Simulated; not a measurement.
# Al3Cu2: from a guess to a relaxed structure

The task: take a trial cell of Al3Cu2 to zero force and stress.

Program: an electronic-structure code. Level of theory: DFT PBE, scalar-relativistic, plane waves, PAW. These are calculated values, not measurements.

### 1 The system as given

It takes space group Pm-3m (No. 221, cubic). The conventional cell has a = 4.173 Å, b = 4.173 Å, c = 4.173 Å, α = 90.00°, β = 90.00°, γ = 90.00°. Al (site symmetry 4/mmm) has 2 Cu at 2.09 Å as nearest neighbours. Cu (site symmetry m-3m) is surrounded by 12 Al at 2.95 Å. Cu (site symmetry m-3m) has 6 Al at 2.09 Å as nearest neighbours.

Structure file:

```xyz
5
Lattice="4.1731 0.0000 0.0000 0.0000 4.1731 0.0000 0.0000 0.0000 4.1731" Properties=species:S:1:pos:R:3 pbc="T T T"
Al    2.0866    0.0000    0.0000
Al    0.0000    2.0866    0.0000
Al    0.0000    0.0000    2.0866
Cu    2.0866    2.0866    2.0866
Cu    0.0000    0.0000    0.0000
```

Recipe of the guess: species swapped into a database cell of Tl2F3 (Pm-3m, No. 221), with Cu on the Tl sites and Al on the F sites. Lengths come from tabulated atomic sizes and are only a guess.

### 2 Probe: one point on a coarse mesh

input.yaml reads:

```yaml
crystal:
  lattice:
    - [4.17311135, 0.0, 0.0]
    - [0.0, 4.17311135, 0.0]
    - [0.0, 0.0, 4.17311135]
  atoms:
    - { symbol: Al, position: [0.5, 0.0, 0.0] }
    - { symbol: Al, position: [0.0, 0.5, 0.0] }
    - { symbol: Al, position: [0.0, 0.0, 0.5] }
    - { symbol: Cu, position: [0.5, 0.5, 0.5] }
    - { symbol: Cu, position: [0.0, 0.0, 0.0] }
basis:
  ecutwfc: 420
kpoints:
  mp_grid: { grid: [4, 4, 4] }
hamiltonian:
  xc: pbe
scf:
  occupations: { method: gaussian, width: 0.1 }
  lower_state_search: "off"
output:
  forces: true
  stress: true
  eigenvalues: true
```

Run with:

```console
dft run input.yaml --threads 1 --pin off --max-ram 2048MiB --backend cpu --events-out ev --progress --plain --runs-dir out
```

Log (excerpt; [...] marks lines left out):

```text
Warning: RAYON_NUM_THREADS=1 ignored (pool sized by the plan → 1); use --threads N
[...]
Pseudopotentials: kind: paw
Pseudopotential: Al, paw, valence charge 3, recommended cutoff 420 eV (normal), Al.paw
Pseudopotential: Cu, paw, valence charge 19, recommended cutoff 420 eV (normal), Cu.paw
Functional definition: PBE
[...]
Crystal: 5 atoms, lattice volume = 72.674 Å³
Basis set: ecut = 420 eV, 1365 PW (Γ), exchange–correlation on 60×60×60 points (8 copies of the dense FFT grid, shifted against one another)
Bands: 29, of which v1, the nominal top of the filled ones, is band 24 counted from 1 (23 counted from 0)
Symmetry: 48 space group operations
Space group: Pm-3m (ITA 221), of the structure as read, at distance tolerance 4.2e-5 Å
[...]
SCF converged after 9 iterations
Free energy (F): -14859.537579 eV
[...]
E sigma→0 (E₀):  -14859.531878 eV
Entropy (-TS):   -0.011403 eV (-2.281 meV/atom)
Fermi energy:    11.283100 eV
[...]
--- Forces (eV/Å), atoms counted from 1 ---
  atom   1  Al    -0.00000000     0.00000000     0.00000000
  atom   2  Al    -0.00000000     0.00000000     0.00000000
  atom   3  Al    -0.00000000     0.00000000     0.00000000
  atom   4  Cu     0.00000000     0.00000000    -0.00000000
  atom   5  Cu    -0.00000000     0.00000000     0.00000000
[...]
--- Stress (GPa, compression-positive) ---
       25.848026       0.000000       0.000000
        0.000000      25.848026      -0.000000
        0.000000       0.000000      25.848026
  P = ⅓ Tr σ = 25.8480 GPa (258.480 kbar)
--- Band table (eV; the first three rows and the last of 10) ---
[...]
```

It took 3.3 s on 1 thread of Arm Neoverse N1, shared host; peak memory 0.34 GiB.

The probe gives pressure 25.8 GPa, largest force 0.00 eV/Å, gap on this mesh none (metal). A cheap, loose relaxation comes first.

### 3 A loose first relaxation

input.yaml: that of step 2 with these lines changed.

```diff
@@ -24 +24,6 @@
   eigenvalues: true
+relax:
+  adjacent_minimum: "off"
+  f_tol: 0.04
+  max_steps: 70
+  cell: { stress_tol: 0.4 }
```

Run with:

```console
dft run input.yaml --threads 1 --pin off --max-ram 2048MiB --backend cpu --events-out ev --progress --plain --runs-dir out
```

Log:

```text
Warning: RAYON_NUM_THREADS=1 ignored (pool sized by the plan → 1); use --threads N
Engine: dft, aarch64-unknown-linux-gnu
Pseudopotentials: kind: paw
Pseudopotential: Al, paw, valence charge 3, recommended cutoff 420 eV (normal), Al.paw
Pseudopotential: Cu, paw, valence charge 19, recommended cutoff 420 eV (normal), Cu.paw
Functional definition: PBE
  parameter kappa = 0.804
  parameter beta = 0.06672455060314922
  exchange = pbe_x(kappa = kappa, mu = beta*pi^2/3)
  correlation = pbe_c(beta = beta)
Crystal: 5 atoms, lattice volume = 72.674 Å³
Basis set: ecut = 420 eV, 1365 PW (Γ), exchange–correlation on 60×60×60 points (8 copies of the dense FFT grid, shifted against one another)
Bands: 29, of which v1, the nominal top of the filled ones, is band 24 counted from 1 (23 counted from 0)
Symmetry: 48 space group operations
Space group: Pm-3m (ITA 221), of the structure as read, at distance tolerance 4.2e-5 Å
k-points: 10 of 64
Non-local potential: Al, projectors of the file, l = 0: 2, l = 1: 2, l = 2: 1
Non-local potential: Cu, projectors of the file, l = 0: 3, l = 1: 2, l = 2: 3, l = 3: 1
PAW form: soft (Blöchl's): semilocal exchange-correlation on the pseudo side does not see the compensation charge
PAW one-centre angular grid: Al, 110 points (default); XC on 64 Gauss nodes
PAW one-centre angular grid: Cu, 590 points (default); XC on 64 Gauss nodes
Initial density: superposition of atomic densities (neutral atoms: chi_scale 0, normalization atom), corrected by the library's trained network
Initial wavefunctions: pseudopotential atomic-orbital guess
Functional: x = pbe(κ = 0.804, μ = 0.2195149727645171), c = pbe(β = 0.06672455060314922)
SCF iter   1: F=—  HF=-14859.548068 eV  |F-HF|=—  |Δ(HF+E_count)|=         —  Δρ=1.00e-2  dr2=5.89e-2  ethr=1.77e-3  ⟨swp⟩=6.8  Hψ=1347  notcnv=0
preconditioner: auto → Kerker (q_TF=auto, 2.537 Å⁻¹)  [metal: Δε(μ)=0.106 eV  Ē_g=7.779 eV  σ=0.100 eV  W_gap=0.46  n_scr=18 (ndim 8)  ℏωp=24.3 eV  f_vac=0.000  D(μ)=1.99/eV (n_scr^D=18)]
SCF iter   2: F=—  HF=-14859.540586 eV  |F-HF|=—  |Δ(HF+E_count)|=   7.48e-3  Δρ=2.64e-3  dr2=7.08e-3  ethr=1.25e-4  ⟨swp⟩=2.0  Hψ=521  notcnv=0  defer=1
SCF iter   3: F=—  HF=-14859.538736 eV  |F-HF|=—  |Δ(HF+E_count)|=   1.85e-3  Δρ=2.38e-3  dr2=4.90e-3  ethr=1.51e-5  ⟨swp⟩=2.5  Hψ=455  notcnv=0  defer=1
SCF iter   4: F=—  HF=-14859.537817 eV  |F-HF|=—  |Δ(HF+E_count)|=   9.19e-4  Δρ=6.65e-4  dr2=3.24e-4  ethr=1.04e-5  ⟨swp⟩=2.2  Hψ=398  notcnv=0  defer=1
SCF iter   5: F=—  HF=-14859.537818 eV  |F-HF|=—  |Δ(HF+E_count)|=   1.11e-6  Δρ=7.38e-4  dr2=2.05e-4  ethr=6.89e-7  ⟨swp⟩=2.2  Hψ=456  notcnv=0  defer=1
SCF iter   6: F=—  HF=-14859.537760 eV  |F-HF|=—  |Δ(HF+E_count)|=   5.79e-5  Δρ=6.76e-5  dr2=1.69e-6  ethr=4.36e-7  ⟨swp⟩=2.1  Hψ=412  notcnv=0  defer=1
SCF iter   7: F=—  HF=-14859.537579 eV  |F-HF|=—  |Δ(HF+E_count)|=   1.81e-4  Δρ=2.06e-5  dr2=2.25e-7  ethr=3.59e-9  ⟨swp⟩=2.0  Hψ=520  notcnv=0  defer=1
SCF iter   8: F=—  HF=-14859.537579 eV  |F-HF|=—  |Δ(HF+E_count)|=   1.39e-7  Δρ=1.16e-5  dr2=1.18e-7  ethr=2.13e-10  ⟨swp⟩=6.6  Hψ=1109  notcnv=0
SCF iter   9: F=-14859.537579 eV  HF=-14859.537579 eV  |F-HF|=6.53e-9  |Δ(HF+E_count)|=   1.93e-8  Δρ=2.37e-6  dr2=7.20e-9  ethr=2.13e-10  ⟨swp⟩=4.1  Hψ=873  notcnv=0
SCF 1 converged in 9 iterations: F = -14859.537579 eV  dr2 = 7.20e-9
relax step   1: F+E_penalty+E_count = -14859.53757910 eV  Δ(F+E_penalty+E_count) = +0.000e0 eV  max|allowed force component| = 9.890e-29 eV/Å  Δτ_max = 0.0000 Å  P = +25.848 GPa  Ω = 72.674 Å³  (9 SCF iters, dr2 threshold 1.00e-7 eV, accepted)
Crystal: 5 atoms, lattice volume = 84.047 Å³
Basis set: ecut = 420 eV, 1647 PW (Γ), exchange–correlation on 60×60×60 points (8 copies of the dense FFT grid, shifted against one another)
Initial density: handed on by an earlier stage of this run
Initial wavefunctions: those handed on with the density
iter 1 solved again at ethr=2.68e-3 eV; its pass at ethr=3.10e-3 eV (dr2=1.26e0 eV) is discarded
SCF iter   1: F=—  HF=-14860.874884 eV  |F-HF|=—  |Δ(HF+E_count)|=         —  Δρ=4.35e-2  dr2=1.26e0  ethr=2.68e-3  ⟨swp⟩=1.0  Hψ=1768  notcnv=0
preconditioner: auto → Resta (q_TF=auto, 2.476 Å⁻¹)  ε∞=10.5  [insulator: Δε(μ)=0.224 eV  Ē_g=7.318 eV  σ=0.100 eV  W_gap=0.68  n_scr=18 (ndim 8)  ℏωp=22.6 eV  f_vac=0.000  D(μ)=3.53/eV (n_scr^D=26)  ε∞_Penn≈10.5]
SCF iter   2: F=—  HF=-14860.837382 eV  |F-HF|=—  |Δ(HF+E_count)|=   3.75e-2  Δρ=4.41e-2  dr2=8.31e-1  ethr=2.68e-3  ⟨swp⟩=3.9  Hψ=676  notcnv=0
SCF iter   3: F=—  HF=-14860.640339 eV  |F-HF|=—  |Δ(HF+E_count)|=   1.97e-1  Δρ=6.74e-3  dr2=5.03e-2  ethr=1.77e-3  ⟨swp⟩=2.1  Hψ=555  notcnv=0  defer=6
SCF iter   4: F=—  HF=-14860.628851 eV  |F-HF|=—  |Δ(HF+E_count)|=   1.15e-2  Δρ=5.20e-3  dr2=1.30e-2  ethr=1.07e-4  ⟨swp⟩=2.0  Hψ=466  notcnv=0  defer=6
SCF iter   5: F=—  HF=-14860.628823 eV  |F-HF|=—  |Δ(HF+E_count)|=   2.79e-5  Δρ=2.72e-3  dr2=3.84e-3  ethr=2.76e-5  ⟨swp⟩=2.0  Hψ=487  notcnv=0  defer=6
SCF iter   6: F=—  HF=-14860.628853 eV  |F-HF|=—  |Δ(HF+E_count)|=   3.03e-5  Δρ=1.61e-3  dr2=1.95e-3  ethr=8.16e-6  ⟨swp⟩=2.0  Hψ=428  notcnv=0  defer=6
SCF iter   7: F=—  HF=-14860.628646 eV  |F-HF|=—  |Δ(HF+E_count)|=   2.07e-4  Δρ=8.01e-4  dr2=4.78e-4  ethr=4.15e-6  ⟨swp⟩=1.0  Hψ=284  notcnv=0  defer=6
SCF iter   8: F=—  HF=-14860.628433 eV  |F-HF|=—  |Δ(HF+E_count)|=   2.13e-4  Δρ=9.19e-5  dr2=6.07e-6  ethr=1.02e-6  ⟨swp⟩=1.9  Hψ=334  notcnv=0  defer=6
SCF iter   9: F=—  HF=-14860.628433 eV  |F-HF|=—  |Δ(HF+E_count)|=   2.34e-7  Δρ=3.69e-5  dr2=9.70e-7  ethr=1.29e-8  ⟨swp⟩=2.0  Hψ=416  notcnv=0  defer=6
SCF iter  10: F=-14860.628433 eV  HF=-14860.628433 eV  |F-HF|=8.48e-8  |Δ(HF+E_count)|=   1.11e-7  Δρ=1.11e-5  dr2=8.32e-8  ethr=1.06e-9  ⟨swp⟩=6.8  Hψ=1127  notcnv=0
SCF 2 converged in 10 iterations: F = -14860.628433 eV  dr2 = 8.32e-8
relax step   2: F+E_penalty+E_count = -14860.62843293 eV  Δ(F+E_penalty+E_count) = -1.091e0 eV  max|allowed force component| = 5.049e-29 eV/Å  Δτ_max = 0.0000 Å  P = +7.232 GPa  Ω = 84.047 Å³  energy of the carried Pulay correction = -4.937e-3 eV  (10 SCF iters, dr2 threshold 5.00e-7 eV, accepted)
Crystal: 5 atoms, lattice volume = 89.476 Å³
Basis set: ecut = 420 eV, 1743 PW (Γ), exchange–correlation on 60×60×60 points (8 copies of the dense FFT grid, shifted against one another)
iter 1 solved again at ethr=4.89e-4 eV; its pass at ethr=3.10e-3 eV (dr2=2.30e-1 eV) is discarded
SCF iter   1: F=—  HF=-14860.820014 eV  |F-HF|=—  |Δ(HF+E_count)|=         —  Δρ=1.85e-2  dr2=2.35e-1  ethr=4.89e-4  ⟨swp⟩=1.3  Hψ=1532  notcnv=0
preconditioner: auto → Kerker (q_TF=auto, 2.451 Å⁻¹)  [metal: Δε(μ)=0.079 eV  Ē_g=6.743 eV  σ=0.100 eV  W_gap=0.41  n_scr=26 (ndim 8)  ℏωp=21.9 eV  f_vac=0.000  D(μ)=2.55/eV (n_scr^D=18)]
SCF iter   2: F=—  HF=-14860.814244 eV  |F-HF|=—  |Δ(HF+E_count)|=   5.77e-3  Δρ=1.66e-2  dr2=1.23e-1  ethr=4.89e-4  ⟨swp⟩=3.0  Hψ=583  notcnv=0
preconditioner: auto → Resta (q_TF=auto, 2.451 Å⁻¹)  ε∞=12.4  [insulator: Δε(μ)=0.156 eV  Ē_g=6.469 eV  σ=0.100 eV  W_gap=0.55  n_scr=26 (ndim 8)  ℏωp=21.9 eV  f_vac=0.000  D(μ)=3.19/eV (n_scr^D=26)  ε∞_Penn≈12.4]
SCF iter   3: F=—  HF=-14860.779676 eV  |F-HF|=—  |Δ(HF+E_count)|=   3.46e-2  Δρ=2.81e-3  dr2=9.39e-3  ethr=2.61e-4  ⟨swp⟩=2.0  Hψ=554  notcnv=0  defer=4
SCF iter   4: F=—  HF=-14860.776968 eV  |F-HF|=—  |Δ(HF+E_count)|=   2.71e-3  Δρ=9.78e-4  dr2=5.47e-4  ethr=2.00e-5  ⟨swp⟩=2.0  Hψ=424  notcnv=0  defer=4
SCF iter   5: F=—  HF=-14860.777241 eV  |F-HF|=—  |Δ(HF+E_count)|=   2.72e-4  Δρ=1.10e-3  dr2=7.65e-4  ethr=1.16e-6  ⟨swp⟩=2.0  Hψ=511  notcnv=0  defer=4
SCF iter   6: F=—  HF=-14860.777123 eV  |F-HF|=—  |Δ(HF+E_count)|=   1.18e-4  Δρ=2.47e-4  dr2=6.62e-5  ethr=1.16e-6  ⟨swp⟩=2.3  Hψ=458  notcnv=0  defer=4
SCF iter   7: F=—  HF=-14860.776964 eV  |F-HF|=—  |Δ(HF+E_count)|=   1.60e-4  Δρ=6.61e-5  dr2=4.10e-6  ethr=1.41e-7  ⟨swp⟩=2.6  Hψ=450  notcnv=0  defer=4
SCF iter   8: F=-14860.776964 eV  HF=-14860.776964 eV  |F-HF|=1.67e-8  |Δ(HF+E_count)|=   2.73e-7  Δρ=1.15e-5  dr2=1.09e-7  ethr=1.06e-9  ⟨swp⟩=5.9  Hψ=1436  notcnv=0
SCF 3 converged in 8 iterations: F = -14860.776964 eV  dr2 = 1.09e-7
relax step   3: F+E_penalty+E_count = -14860.77696377 eV  Δ(F+E_penalty+E_count) = -1.485e-1 eV  max|allowed force component| = 2.019e-29 eV/Å  Δτ_max = 0.0000 Å  P = +1.914 GPa  Ω = 89.476 Å³  energy of the carried Pulay correction = -7.051e-3 eV  (8 SCF iters, dr2 threshold 5.00e-7 eV, accepted)
Crystal: 5 atoms, lattice volume = 92.093 Å³
Basis set: ecut = 420 eV, 1791 PW (Γ), exchange–correlation on 60×60×60 points (8 copies of the dense FFT grid, shifted against one another)
iter 1 solved again at ethr=9.82e-5 eV; its pass at ethr=3.10e-3 eV (dr2=4.62e-2 eV) is discarded
SCF iter   1: F=—  HF=-14860.798201 eV  |F-HF|=—  |Δ(HF+E_count)|=         —  Δρ=8.17e-3  dr2=4.76e-2  ethr=9.82e-5  ⟨swp⟩=1.0  Hψ=1492  notcnv=0
preconditioner: auto → Resta (q_TF=auto, 2.439 Å⁻¹)  ε∞=12.0  [insulator: Δε(μ)=0.134 eV  Ē_g=6.502 eV  σ=0.100 eV  W_gap=0.64  n_scr=26 (ndim 8)  ℏωp=21.5 eV  f_vac=0.000  D(μ)=1.89/eV (n_scr^D=6)  ε∞_Penn≈12.0]
SCF iter   2: F=—  HF=-14860.791230 eV  |F-HF|=—  |Δ(HF+E_count)|=   6.97e-3  Δρ=1.33e-3  dr2=1.83e-3  ethr=9.82e-5  ⟨swp⟩=2.0  Hψ=419  notcnv=0
SCF iter   3: F=—  HF=-14860.790016 eV  |F-HF|=—  |Δ(HF+E_count)|=   1.21e-3  Δρ=1.17e-3  dr2=1.62e-3  ethr=3.88e-6  ⟨swp⟩=2.1  Hψ=485  notcnv=0
SCF iter   4: F=—  HF=-14860.789654 eV  |F-HF|=—  |Δ(HF+E_count)|=   3.63e-4  Δρ=2.84e-4  dr2=8.28e-5  ethr=3.44e-6  ⟨swp⟩=2.0  Hψ=414  notcnv=0
SCF iter   5: F=—  HF=-14860.789546 eV  |F-HF|=—  |Δ(HF+E_count)|=   1.08e-4  Δρ=2.24e-4  dr2=2.63e-5  ethr=1.76e-7  ⟨swp⟩=2.0  Hψ=424  notcnv=0
SCF iter   6: F=—  HF=-14860.789541 eV  |F-HF|=—  |Δ(HF+E_count)|=   4.48e-6  Δρ=3.21e-5  dr2=1.19e-6  ethr=5.59e-8  ⟨swp⟩=2.0  Hψ=423  notcnv=0
SCF iter   7: F=-14860.789541 eV  HF=-14860.789541 eV  |F-HF|=2.52e-9  |Δ(HF+E_count)|=   1.01e-7  Δρ=5.54e-6  dr2=2.76e-8  ethr=1.06e-9  ⟨swp⟩=5.7  Hψ=1258  notcnv=0
SCF 4 converged in 7 iterations: F = -14860.789541 eV  dr2 = 2.76e-8
relax step   4: F+E_penalty+E_count = -14860.78954113 eV  Δ(F+E_penalty+E_count) = -1.258e-2 eV  max|allowed force component| = 1.185e-29 eV/Å  Δτ_max = 0.0000 Å  P = -0.220 GPa  Ω = 92.093 Å³  energy of the carried Pulay correction = -8.022e-3 eV  (7 SCF iters, dr2 threshold 5.00e-7 eV, accepted)
Basis set: ecut = 420 eV, 1791 PW (Γ), exchange–correlation on 64×64×64 points (8 copies of the dense FFT grid, shifted against one another)
Initial wavefunctions: pseudopotential atomic-orbital guess (no wavefunctions were taken with the density)
iter 1 solved again at ethr=3.73e-7 eV; its pass at ethr=3.10e-3 eV (dr2=1.75e-4 eV) is discarded
SCF iter   1: F=—  HF=-14860.793809 eV  |F-HF|=—  |Δ(HF+E_count)|=         —  Δρ=2.46e-3  dr2=1.65e-4  ethr=3.73e-7  ⟨swp⟩=3.0  Hψ=2010  notcnv=0
preconditioner: auto → Resta (q_TF=auto, 2.439 Å⁻¹)  ε∞=12.2  [insulator: Δε(μ)=0.125 eV  Ē_g=6.431 eV  σ=0.100 eV  W_gap=0.61  n_scr=26 (ndim 8)  ℏωp=21.5 eV  f_vac=0.000  D(μ)=2.01/eV (n_scr^D=18)  ε∞_Penn≈12.2]
SCF iter   2: F=—  HF=-14860.813115 eV  |F-HF|=—  |Δ(HF+E_count)|=   1.93e-2  Δρ=1.64e-3  dr2=6.35e-4  ethr=3.50e-7  ⟨swp⟩=2.0  Hψ=533  notcnv=0
SCF iter   3: F=—  HF=-14860.818684 eV  |F-HF|=—  |Δ(HF+E_count)|=   5.57e-3  Δρ=4.37e-4  dr2=1.52e-5  ethr=3.50e-7  ⟨swp⟩=2.0  Hψ=433  notcnv=0
SCF iter   4: F=—  HF=-14860.819335 eV  |F-HF|=—  |Δ(HF+E_count)|=   6.51e-4  Δρ=1.09e-4  dr2=3.48e-6  ethr=3.23e-8  ⟨swp⟩=2.0  Hψ=528  notcnv=0
SCF iter   5: F=—  HF=-14860.819336 eV  |F-HF|=—  |Δ(HF+E_count)|=   9.68e-7  Δρ=3.19e-5  dr2=3.57e-7  ethr=7.41e-9  ⟨swp⟩=2.0  Hψ=427  notcnv=0
SCF iter   6: F=—  HF=-14860.819337 eV  |F-HF|=—  |Δ(HF+E_count)|=   1.19e-6  Δρ=1.05e-5  dr2=3.13e-8  ethr=7.60e-10  ⟨swp⟩=2.0  Hψ=477  notcnv=0
SCF iter   7: F=—  HF=-14860.819338 eV  |F-HF|=—  |Δ(HF+E_count)|=   3.10e-7  Δρ=2.01e-6  dr2=3.85e-9  ethr=6.67e-11  ⟨swp⟩=2.8  Hψ=535  notcnv=0
SCF iter   8: F=-14860.819338 eV  HF=-14860.819338 eV  |F-HF|=7.28e-12  |Δ(HF+E_count)|=   5.44e-9  Δρ=4.49e-7  dr2=2.44e-10  ethr=6.81e-12  ⟨swp⟩=4.7  Hψ=859  notcnv=0
SCF 5 converged in 8 iterations: F = -14860.819338 eV  dr2 = 2.44e-10
relax step   5: F+E_penalty+E_count = -14860.81933767 eV  Δ(F+E_penalty+E_count) = -2.980e-2 eV  max|allowed force component| = 3.370e-29 eV/Å  Δτ_max = 0.0000 Å  P = +0.379 GPa  Ω = 92.093 Å³  stress off target by 3.79e-1 GPa  SCF on the basis re-selected at this cell (its energy is not comparable with the rows above)  (8 SCF iters)
basis re-selected at this cell: Δ(F+E_penalty+E_count) = -2.980e-2 eV, ΔP = +0.599 GPa vs the last step (what re-selecting the basis moved, of the pressure what is left beyond the Pulay correction that the steps carried, after the strain that the cell walked since its last selection, with what the two solves' SCF thresholds leave and, on support functions, any second-order correction that the steps lacked; it is no measure of the basis error at this ecutwfc). The dense FFT grid was sized anew with the basis: this SCF ran on 32×32×32 points, the steps before it on 30×30×30, so part of this shift can come from that change (see relax.cell in the input reference). This SCF's stress stands 3.79e-1 GPa from its target on what of the cell is left free (relax.cell.stress_tol is 4.00e-1 GPa) and its largest allowed force component is 3.37e-29 eV/Å (relax.f_tol is 4.00e-2 eV/Å): within both
SCF converged after 8 iterations
Free energy (F): -14860.819338 eV
Harris-Foulkes:  -14860.819338 eV  (|F-HF|=7.28e-12)
Internal energy: -14860.809017 eV  (E = F + TS)
E sigma→0 (E₀):  -14860.814177 eV
Entropy (-TS):   -0.010321 eV (-2.064 meV/atom)
Fermi energy:    8.126642 eV
--- Per-component energies (eV) ---
  E_band       = -1042.530176
  E_kinetic    = 663.728480
  E_local      = -11871.354591  (includes V_loc(G=0)·N_el)
  E_nonlocal   = 807.923982
  E_hartree    = 5291.120728
  E_xc         = -295.429393
  E_vxc        = -314.068815  (∫ρ·V_xc dr)
  E_paw        = -4725.425058  (= ΣΔE_a)
  E_vpaw       = -911.002318  (= ΣTr[D̂ρ^β])
  E_aug_tail   = 0.000639  (compensation charges beyond the density's cutoff)
  E_ewald      = -4731.373802
  E_smearing   = -0.010321  (= −TS)
  E_closure    = -0.000000  (closes the sum)
  Σ components = -14860.819338   (vs F -14860.819338, Δ=0.00e0)
--- Forces (eV/Å), atoms counted from 1 ---
  atom   1  Al    -0.00000000     0.00000000     0.00000000
  atom   2  Al    -0.00000000     0.00000000    -0.00000000
  atom   3  Al    -0.00000000     0.00000000     0.00000000
  atom   4  Cu    -0.00000000     0.00000000     0.00000000
  atom   5  Cu    -0.00000000    -0.00000000     0.00000000
  max |Σ_I F_I| component: 4.19e-29 eV/Å
--- Stress (GPa, compression-positive) ---
        0.379183       0.000000       0.000000
        0.000000       0.379183      -0.000000
        0.000000      -0.000000       0.379183
  P = ⅓ Tr σ = 0.3792 GPa (3.792 kbar)
--- Band table (eV; the first three rows and the last of 10) ---
  k-point 0: bands = ["-106.6170", "-104.0220", "-63.9649", "-63.9649", "-63.9649", "-61.4111", "-61.4111", "-61.4111", "-1.5758", "2.3074", "2.3074", "3.1750", "3.1750", "3.1750", "5.4051", "5.4051", "5.4051", "5.4246", "5.4246", "5.7943", "5.7943", "5.7943", "6.6154", "7.9273", "7.9273", "12.2794", "12.2794", "12.2794", "12.3645"]
  k-point 1: bands = ["-106.6170", "-104.0220", "-63.9651", "-63.9649", "-63.9649", "-61.4111", "-61.4111", "-61.4111", "-1.1680", "2.1416", "2.3484", "3.1195", "3.1195", "3.1819", "3.2939", "5.3524", "5.3524", "5.4700", "5.7279", "5.7944", "6.2557", "6.2557", "7.3466", "8.0838", "10.0969", "10.3541", "10.3541", "10.8376", "10.9052"]
  k-point 2: bands = ["-106.6170", "-104.0220", "-63.9652", "-63.9649", "-63.9649", "-61.4111", "-61.4111", "-61.4111", "-0.4323", "1.1365", "2.3900", "2.7971", "3.0703", "3.0703", "3.1888", "5.3183", "5.3183", "5.5194", "5.7946", "5.8600", "6.9537", "6.9537", "8.3378", "8.3754", "8.4653", "8.9449", "8.9449", "9.8538", "13.4381"]
  k-point 9: bands = ["-106.6170", "-104.0221", "-63.9652", "-63.9652", "-63.9652", "-61.4111", "-61.4111", "-61.4111", "2.0941", "2.8004", "2.8004", "2.8004", "2.8435", "2.8435", "3.0179", "3.0179", "3.0179", "5.8739", "5.8739", "6.0959", "6.0959", "6.0959", "6.1592", "6.1592", "6.1592", "6.3624", "16.4884", "16.4884", "16.4884"]
--- Relaxed structure (4 steps of the walk, 4 accepted, 1 SCFs on fresh bases) ---
  F+E_penalty+E_count = -14860.81933767 eV   max|allowed force component| = 3.370e-29 eV/Å   (the final SCF, on the basis selected at the relaxed cell)
  cell:  # Å, volume = 92.0935 Å³
    - [4.515886028507738, -1.364200377274292e-33, -1.6691392851356043e-33]
    - [-1.364200377274292e-33, 4.515886028507738, 0.0]
    - [-6.4197664812907865e-34, 0.0, 4.5158860285077385]
  atoms:
    - { symbol: Al, position: [0.5, 1.1353130232656235e-33, 3.3844019663749834e-35] }
    - { symbol: Al, position: [-1.2306916241373839e-34, 0.5, -2.1229430516348624e-34] }
    - { symbol: Al, position: [8.614841368951533e-34, 2.7690561543061286e-35, 0.5] }
    - { symbol: Cu, position: [0.5, 0.5, 0.5] }
    - { symbol: Cu, position: [-3.6920748724105845e-34, -1.1076224617229398e-34, -7.384149744814844e-35] }
```

Run time: 18 s. Hardware: 1 thread of Arm Neoverse N1, shared host; peak memory 0.38 GiB.

Relaxation path:

```csv
step,E - E(step 1) (eV/cell),largest force component (eV/Å),pressure (GPa),volume (Å³)
1,0.0000,0.0000,25.85,72.67
2,-1.0909,0.0000,7.23,84.05
3,-1.2394,0.0000,1.91,89.48
4,-1.2520,0.0000,-0.22,92.09
5,-1.2818,0.0000,0.38,92.09
```

Step 1 is the start. Step 5 repeats the geometry before it on a plane-wave basis chosen anew for that cell, so its energy need not be comparable with the rows above.

|  | before | after | change |
| --- | --- | --- | --- |
| a (Å) | 4.173 | 4.516 | +8.2 % |
| b (Å) | 4.173 | 4.516 | +8.2 % |
| c (Å) | 4.173 | 4.516 | +8.2 % |
| volume (Å³/atom) | 14.53 | 18.42 | +26.7 % |
| shortest distance (Å) | 2.087 | 2.258 | +8.2 % |
| space group (0.01 Å) | Pm-3m | Pm-3m | same |

The run keeps the 48 symmetry operations of the start, so it could not have lowered the symmetry.

(Part 1 of 2 ends here.)
